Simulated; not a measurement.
# HfTe2 (1T (CdI2) bulk type): from bands to localised orbitals

Aim: build maximally localised Wannier functions for HfTe2 (1T (CdI2) bulk type) from several sets of trial orbitals, and check spreads and centres, and how well the models interpolate the bands. Plan: PBE, anion s p, 6×6×4; PBE, anion s p, 6×6×2; PBE, anion p, 6×6×4; PBE, metal d and anion p, 6×6×4; PBE, metal d and anion p, disentangled, 6×6×4; PBE, metal d, 6×6×4; r2SCAN, anion s p, 6×6×4; r2SCAN, metal d and anion p, 6×6×4; r2SCAN, metal d and anion p, disentangled, 6×6×4 (level, trial orbitals, Wannier mesh).

Method: plane waves, PAW.

3 further runs of the same task are left out: 3 that didn't finish. Runs told in other sessions of the task aren't counted.

**1. Starting point**

It takes space group P-3m1 (No. 164, trigonal). Conventional cell: a = 3.974 Å, b = 3.974 Å, c = 6.760 Å, α = 90.00°, β = 90.00°, γ = 120.00°. Hf (site symmetry -3m) has 6 Te at 2.88 Å in its first shell of neighbours. Around Te (site symmetry 3m) lie 3 Hf at 2.88 Å.

Coordinates:

```
Hf Te
1.0
     3.97431    0.00000    0.00000
    -1.98715    3.44185    0.00000
     0.00000    0.00000    6.76008
Hf Te
1 2
Direct
  0.00000 0.00000 0.00000
  0.33333 0.66667 0.25810
  0.66667 0.33333 0.74190
```

Cell and atoms come from an earlier r2SCAN+rVV10 relaxation. No run includes spin-orbit coupling, which matters for Hf, Te.

**2. PBE, anion s p, 6×6×4**

Contents of input.yaml:

```yaml
crystal:
  lattice:
    - [3.974306541, 0.0, 0.0]
    - [-1.9871532705, 3.4418504269, 0.0]
    - [0.0, 0.0, 6.760078135]
  atoms:
    - { symbol: Hf, position: [0.0, 0.0, 0.0] }
    - { symbol: Te, position: [0.3333333333, 0.6666666667, 0.2580955092] }
    - { symbol: Te, position: [0.6666666667, 0.3333333333, 0.7419044908] }
kpoints:
  mp_grid: { grid: [6, 6, 4] }
  band_path:
    path:
      - [[0.0, 0.0, 0.0], [0.5, -2.491307554703e-17, 5.714278024149e-18], [0.3333333333333, 0.3333333333333, 3.809518682766e-18], [0.0, 0.0, 0.0], [-8.778724683281e-36, 6.462547730362e-38, 0.5], [0.5, -2.540764380647e-17, 0.5], [0.3333333333333, 0.3333333333333, 0.5], [-8.778724683281e-36, 6.462547730362e-38, 0.5]]
      - [[0.5, -2.540764380647e-17, 0.5], [0.5, -2.491307554703e-17, 5.714278024149e-18]]
      - [[0.3333333333333, 0.3333333333333, 0.5], [0.3333333333333, 0.3333333333333, 3.809518682766e-18]]
    npoints: 10
hamiltonian:
  xc: pbe
scf:
  occupations: { method: fermi_dirac, width: 0.02 }
  n_extra_bands: 6
output:
  forces: false
  stress: false
  eigenvalues: true
  wannier:
    kmesh: [6, 6, 4]
    projections: [{ species: Te, l: s, shell: 5 }, { species: Te, l: p, shell: 5 }]
    minimise: true
    write_hr: true
    conv_tol: 1.0e-08
    max_iter: 3000
```

Launch:

```console
dft run input.yaml --threads 4 --pin off --max-ram 3686MiB --backend cpu --events-out ev --progress --plain --runs-dir out
```

The program printed:

```text
Warning: RAYON_NUM_THREADS=4 ignored (pool sized by the plan → 4); use --threads N
scf.n_extra_bands = 6 over 29 filled bands (N_el = 58.0): the run solves 35 bands
Engine: dft, aarch64-unknown-linux-gnu
Pseudopotentials: kind: paw
Pseudopotential: Hf, paw, valence charge 26, recommended cutoff 420 eV (normal), Hf.paw
Pseudopotential: Te, paw, valence charge 16, recommended cutoff 420 eV (normal), Te.paw
Functional definition: PBE
  parameter kappa = 0.804
  parameter beta = 0.06672455060314922
  exchange = pbe_x(kappa = kappa, mu = beta*pi^2/3)
  correlation = pbe_c(beta = beta)
Crystal: 3 atoms, lattice volume = 92.471 Å³
Basis set: ecut = 420 eV, 1823 PW (Γ)
Bands: 35, of which v1, the nominal top of the filled ones, is band 29 counted from 1 (28 counted from 0)
Symmetry: 12 space group operations
Space group: P-3m1 (ITA 164), of the structure as read, at distance tolerance 4.5e-5 Å
k-points: 24 of 144
Non-local potential: Hf, projectors of the file, l = 0: 3, l = 1: 2, l = 2: 2, l = 3: 3
Non-local potential: Te, projectors of the file, l = 0: 2, l = 1: 2, l = 2: 2, l = 3: 2
PAW form: soft (Blöchl's): semilocal exchange-correlation on the pseudo side does not see the compensation charge
PAW one-centre angular grid: Hf, 590 points (default); XC on 64 Gauss nodes
PAW one-centre angular grid: Te, 590 points (default); XC on 64 Gauss nodes
Initial density: superposition of atomic densities (neutral atoms: chi_scale 0, normalization atom), corrected by the library's trained network
Initial wavefunctions: pseudopotential atomic-orbital guess
Functional: x = pbe(κ = 0.804, μ = 0.2195149727645171), c = pbe(β = 0.06672455060314922)
SCF iter   1: F=—  HF=-29683.715509 eV  |F-HF|=—  |Δ(HF+E_count)|=         —  Δρ=1.37e-3  dr2=2.16e-3  ethr=1.77e-3  ⟨swp⟩=6.4  Hψ=3311  notcnv=0
preconditioner: auto → LDOS  [metal: Δε(μ)=0.022 eV  Ē_g=11.478 eV  σ=0.020 eV  W_gap=0.27  n_scr=22 (ndim 8)  ℏωp=21.2 eV  f_vac=0.063  D(μ)=2.30/eV (n_scr^D=22)  β→1.0]
SCF iter   2: F=—  HF=-29683.715992 eV  |F-HF|=—  |Δ(HF+E_count)|=   4.83e-4  Δρ=6.51e-4  dr2=6.41e-4  ethr=3.73e-6  ⟨swp⟩=2.7  Hψ=1857  notcnv=0  defer=27
SCF iter   3: F=—  HF=-29683.715848 eV  |F-HF|=—  |Δ(HF+E_count)|=   1.43e-4  Δρ=3.14e-4  dr2=1.12e-4  ethr=1.11e-6  ⟨swp⟩=2.0  Hψ=1484  notcnv=0  defer=27
SCF iter   4: F=—  HF=-29683.715823 eV  |F-HF|=—  |Δ(HF+E_count)|=   2.52e-5  Δρ=7.58e-5  dr2=7.55e-6  ethr=1.93e-7  ⟨swp⟩=2.0  Hψ=1481  notcnv=0  defer=27
SCF iter   5: F=—  HF=-29683.715823 eV  |F-HF|=—  |Δ(HF+E_count)|=   6.88e-7  Δρ=2.86e-5  dr2=1.05e-6  ethr=1.30e-8  ⟨swp⟩=2.0  Hψ=1505  notcnv=0  defer=27
SCF iter   6: F=—  HF=-29683.715822 eV  |F-HF|=—  |Δ(HF+E_count)|=   6.24e-7  Δρ=1.22e-5  dr2=1.23e-7  ethr=1.81e-9  ⟨swp⟩=2.0  Hψ=1507  notcnv=0  defer=27
SCF iter   7: F=-29683.715822 eV  HF=-29683.715822 eV  |F-HF|=4.33e-8  |Δ(HF+E_count)|=   2.79e-8  Δρ=4.46e-6  dr2=4.94e-8  ethr=1.72e-10  ⟨swp⟩=7.0  Hψ=2374  notcnv=0
SCF 1 converged in 7 iterations: F = -29683.715822 eV  dr2 = 4.94e-8
NSCF: frozen V_eff on 93 k-points
NSCF: frozen V_eff on 27 k-points
the Wannier pass solved 27 of the 144 points of its mesh, and has the states at the others by symmetry: states obtained by the crystal's operations at points that were solved too leave a residual of 2.11e-13 eV (read by the count's bands and the next), within 1.11e-5 eV
SCF converged after 7 iterations
Free energy (F): -29683.715822 eV
Harris-Foulkes:  -29683.715822 eV  (|F-HF|=4.33e-8)
Internal energy: -29683.713051 eV  (E = F + TS)
E sigma→0 (E₀):  -29683.714436 eV
Entropy (-TS):   -0.002771 eV (-0.924 meV/atom)
Fermi energy:    10.999362 eV
--- Per-component energies (eV) ---
  E_band       = -664.000653
  E_kinetic    = 781.913720
  E_local      = -10092.330641  (includes V_loc(G=0)·N_el)
  E_nonlocal   = -1864.485044
  E_hartree    = 5159.742838
  E_xc         = -547.855475
  E_vxc        = -473.547893  (∫ρ·V_xc dr)
  E_paw        = -16251.651858  (= ΣΔE_a)
  E_vpaw       = 664.978560  (= ΣTr[D̂ρ^β])
  E_aug_tail   = -0.000419  (compensation charges beyond the density's cutoff)
  E_ewald      = -6869.046172
  E_smearing   = -0.002771  (= −TS)
  E_closure    = 0.000000  (closes the sum)
  Σ components = -29683.715822   (vs F -29683.715822, Δ=0.00e0)
--- Band table (eV; the first three rows and the last of 24) ---
  k-point 0: bands = ["-51.9505", "-25.4883", "-25.4883", "-25.4855", "-25.4855", "-25.4680", "-25.4680", "-25.4668", "-25.4668", "-25.4584", "-25.4572", "-20.5709", "-20.5617", "-20.5617", "-1.9443", "-1.9233", "-1.9211", "-1.9095", "-1.9095", "-1.9045", "-1.9045", "-1.2559", "0.1891", "5.7690", "8.7409", "8.7409", "10.9998", "11.2836", "11.2836", "11.7881", "11.8501", "11.8501", "14.8340", "14.8340", "15.2642"]
  k-point 1: bands = ["-51.9505", "-25.4889", "-25.4889", "-25.4850", "-25.4850", "-25.4679", "-25.4679", "-25.4669", "-25.4669", "-25.4582", "-25.4574", "-20.5709", "-20.5617", "-20.5617", "-1.9449", "-1.9239", "-1.9211", "-1.9095", "-1.9095", "-1.9045", "-1.9045", "-1.1341", "-0.0320", "6.2834", "8.7704", "8.7704", "9.7508", "11.1719", "11.1719", "11.8390", "11.8390", "12.2050", "15.0679", "15.0679", "15.4044"]
  k-point 2: bands = ["-51.9505", "-25.4894", "-25.4894", "-25.4846", "-25.4846", "-25.4676", "-25.4676", "-25.4671", "-25.4671", "-25.4578", "-25.4578", "-20.5710", "-20.5617", "-20.5617", "-1.9454", "-1.9245", "-1.9211", "-1.9095", "-1.9095", "-1.9045", "-1.9045", "-0.9483", "-0.3095", "7.1342", "8.5304", "8.8015", "8.8015", "11.0656", "11.0656", "11.8271", "11.8271", "12.3263", "15.3243", "15.3243", "15.6033"]
  k-point 23: bands = ["-51.9489", "-25.4885", "-25.4845", "-25.4845", "-25.4824", "-25.4686", "-25.4686", "-25.4675", "-25.4669", "-25.4548", "-25.4548", "-20.6105", "-20.6105", "-20.5469", "-1.9331", "-1.9315", "-1.9124", "-1.9124", "-1.9107", "-1.9107", "-1.9038", "0.4161", "0.4161", "6.8037", "7.0338", "7.0338", "8.0480", "8.9637", "8.9637", "12.4761", "12.7311", "12.7311", "15.3182", "15.3182", "17.0252"]
Wannier search: line search 1 of at most 3000: gauge-dependent spread (as the search counts it) 5.8085669 Å², largest recent change 9.9e-1 Å² and fall left 6.6e-2 Å² against conv_tol 1.0e-8 Å², 0 stops escaped
```

Wall time 3.7 s (4 threads of Arm Neoverse V2, shared host); peak memory 0.45 GiB.

wannier.win, as written (k points left out):

```
! dft wannier90 interface
! projections by site (counted from 0) and shell: 1 5S, 2 5S, 1 5P, 2 5P
! states of the run's bands (counted from 1): 22-29
! their least projectability: 0.6767
num_bands = 8
num_wann  = 8
num_iter  = 2000
conv_tol = 1e-8
conv_window = 5
guiding_centres = true
write_hr = true

begin unit_cell_cart
Ang
  3.9743065409811433  0.0  0.0
  -1.9871532704905717  3.4418504269163304  0.0
  0.0  0.0  6.760078135
end unit_cell_cart

begin atoms_frac
Hf  0.0  0.0  0.0
Te  0.3333333333333333  0.6666666666666666  0.2580955092
Te  0.6666666666666666  0.3333333333333333  0.7419044908
end atoms_frac

mp_grid = 6 6 4
```

wannier.win names the bands that the functions span: 22-29 (counted from 1; 29 are filled by count, though the bands overlap).

The head of wannier.spreads.toml:

```toml
omega_i_ang2 = 17.942074528248895
omega_d_ang2 = 0.03930620228049654
omega_od_ang2 = 2.9523780616623547
omega_total_ang2 = 20.933758792191746
least_projectability = 0.6766730289598581
b_vectors_match_mmn = true
n_iter = 30
converged = true
rejected_fitted_steps = 0
```

The functions (centres in Å, on-site energies from the highest level of the last filled band):

| n | x | y | z | spread (Å²) | on-site (eV) | nearest atoms | distance (Å) |
| --- | --- | --- | --- | --- | --- | --- | --- |
| 1 | 0.000 | 2.295 | 2.172 | 2.507 | -5.500 | Te2 | 0.43 |
| 2 | 1.987 | 1.147 | 4.589 | 2.507 | -5.500 | Te3 | 0.43 |
| 3 | 0.579 | 2.629 | 1.205 | 2.653 | -4.904 | Te2 | 0.86 |
| 4 | -0.579 | 2.629 | 1.205 | 2.653 | -4.904 | Te2 | 0.86 |
| 5 | 0.000 | 1.626 | 1.205 | 2.653 | -4.904 | Te2 | 0.86 |
| 6 | 1.408 | 0.813 | 5.555 | 2.653 | -4.904 | Te3 | 0.86 |
| 7 | 2.566 | 0.813 | 5.555 | 2.653 | -4.904 | Te3 | 0.86 |
| 8 | 1.987 | 1.816 | 5.555 | 2.653 | -4.904 | Te3 | 0.86 |

The largest hoppings ⟨m, 0|H|n, R⟩, one of each Hermitian pair (signs follow the phases of the functions):

| m | n | R | distance (Å) | t (eV) |
| --- | --- | --- | --- | --- |
| 1 | 5 | 0 0 0 | 1.18 | 2.178 |
| 1 | 3 | 0 0 0 | 1.18 | 2.178 |
| 2 | 6 | 0 0 0 | 1.18 | -2.178 |
| 1 | 4 | 0 0 0 | 1.18 | 2.178 |
| 2 | 7 | 0 0 0 | 1.18 | -2.178 |
| 2 | 8 | 0 0 0 | 1.18 | -2.178 |
| 6 | 7 | 0 0 0 | 1.16 | -1.876 |
| 6 | 8 | 0 0 0 | 1.16 | -1.876 |

Interpolated bands at the corners of the path, eV from the highest level of the last filled band:

| point | e1 | e2 | e3 | e4 | e5 | e6 | e7 | e8 |
| --- | --- | --- | --- | --- | --- | --- | --- | --- |
| Γ | -12.54 | -11.09 | -5.51 | -2.54 | -2.54 | -0.28 | 0.00 | 0.00 |
| M | -11.06 | -10.94 | -5.40 | -3.76 | -3.03 | -2.88 | -2.52 | -1.70 |
| K | -10.87 | -10.87 | -4.80 | -4.01 | -4.01 | -2.79 | -2.79 | -2.59 |
| Γ | -12.54 | -11.09 | -5.51 | -2.54 | -2.54 | -0.28 | 0.00 | 0.00 |
| A | -12.23 | -11.59 | -4.15 | -2.75 | -2.48 | -2.48 | -0.22 | -0.22 |
| L | -11.19 | -10.79 | -5.50 | -4.44 | -2.96 | -2.74 | -1.54 | -1.33 |
| H | -10.87 | -10.87 | -4.48 | -4.25 | -4.25 | -3.24 | -2.32 | -2.32 |
| A | -12.23 | -11.59 | -4.15 | -2.75 | -2.48 | -2.48 | -0.22 | -0.22 |
| L | -11.19 | -10.79 | -5.50 | -4.44 | -2.96 | -2.74 | -1.54 | -1.33 |
| M | -11.06 | -10.94 | -5.40 | -3.76 | -3.03 | -2.88 | -2.52 | -1.70 |
| H | -10.87 | -10.87 | -4.48 | -4.25 | -4.25 | -3.24 | -2.32 | -2.32 |
| K | -10.87 | -10.87 | -4.80 | -4.01 | -4.01 | -2.79 | -2.79 | -2.59 |

Along the path each interpolated band stays within 0.01, 0.01, 0.03, 0.08, 0.08, 0.15, 0.15, 0.11 eV of the nearest computed level, from the lowest band up.

**3. PBE, anion s p, 6×6×2**

input.yaml, as its differences from that of step 2:

```diff
@@ -27,3 +27,3 @@
   wannier:
-    kmesh: [6, 6, 4]
+    kmesh: [6, 6, 2]
     projections: [{ species: Te, l: s, shell: 5 }, { species: Te, l: p, shell: 5 }]
@@ -33 +33,5 @@
     max_iter: 3000
+  write_density: true
+  write_potential: true
+  elf: true
+  volumetric_format: npy
```

Launch:

```console
dft run input.yaml --threads 4 --pin off --max-ram 3686MiB --backend cpu --events-out ev --progress --plain --runs-dir out
```

The program printed (excerpt; [...] marks lines left out):

```text
Warning: RAYON_NUM_THREADS=4 ignored (pool sized by the plan → 4); use --threads N
scf.n_extra_bands = 6 over 29 filled bands (N_el = 58.0): the run solves 35 bands
[...]
[... 4 set-up lines as earlier in the session ...]
[...]
Crystal: 3 atoms, lattice volume = 92.471 Å³
[...]
SCF converged after 7 iterations
Free energy (F): -29683.715822 eV
[...]
E sigma→0 (E₀):  -29683.714436 eV
Entropy (-TS):   -0.002771 eV (-0.924 meV/atom)
Fermi energy:    10.999362 eV
[...]
--- Band table (eV; the first three rows and the last of 24) ---
[...]
Wannier search: line search 1 of at most 3000: gauge-dependent spread (as the search counts it) 5.7890637 Å², largest recent change 8.3e-1 Å² and fall left 7.2e-2 Å² against conv_tol 1.0e-8 Å², 0 stops escaped
```

It took 3.3 s on 4 threads of Arm Neoverse V2, shared host; peak memory 0.45 GiB.

wannier.win names the bands that the functions span: 22-29 (counted from 1; 29 are filled by count, though the bands overlap).

The head of wannier.spreads.toml:

```toml
omega_i_ang2 = 16.94804735055135
omega_d_ang2 = 0.036951325490006855
omega_od_ang2 = 3.0040415920101777
omega_total_ang2 = 19.989040268051532
least_projectability = 0.6766730289540277
b_vectors_match_mmn = true
n_iter = 29
converged = true
rejected_fitted_steps = 0
```

The functions (centres in Å, on-site energies from the highest level of the last filled band):

| n | x | y | z | spread (Å²) | on-site (eV) | nearest atoms | distance (Å) |
| --- | --- | --- | --- | --- | --- | --- | --- |
| 1 | 0.000 | 2.295 | 2.185 | 2.357 | -5.260 | Te2 | 0.44 |
| 2 | 1.987 | 1.147 | 4.575 | 2.357 | -5.260 | Te3 | 0.44 |
| 3 | 0.588 | 2.634 | 1.217 | 2.546 | -4.982 | Te2 | 0.86 |
| 4 | -0.588 | 2.634 | 1.217 | 2.546 | -4.982 | Te2 | 0.86 |
| 5 | 0.000 | 1.616 | 1.217 | 2.546 | -4.982 | Te2 | 0.86 |
| 6 | 1.400 | 0.808 | 5.543 | 2.546 | -4.982 | Te3 | 0.86 |
| 7 | 2.575 | 0.808 | 5.543 | 2.546 | -4.982 | Te3 | 0.86 |
| 8 | 1.987 | 1.826 | 5.543 | 2.546 | -4.982 | Te3 | 0.86 |

Along the path each interpolated band stays within 0.01, 0.02, 0.11, 0.08, 0.08, 0.28, 0.15, 0.11 eV of the nearest computed level, from the lowest band up.

[end of part 1 of 4]
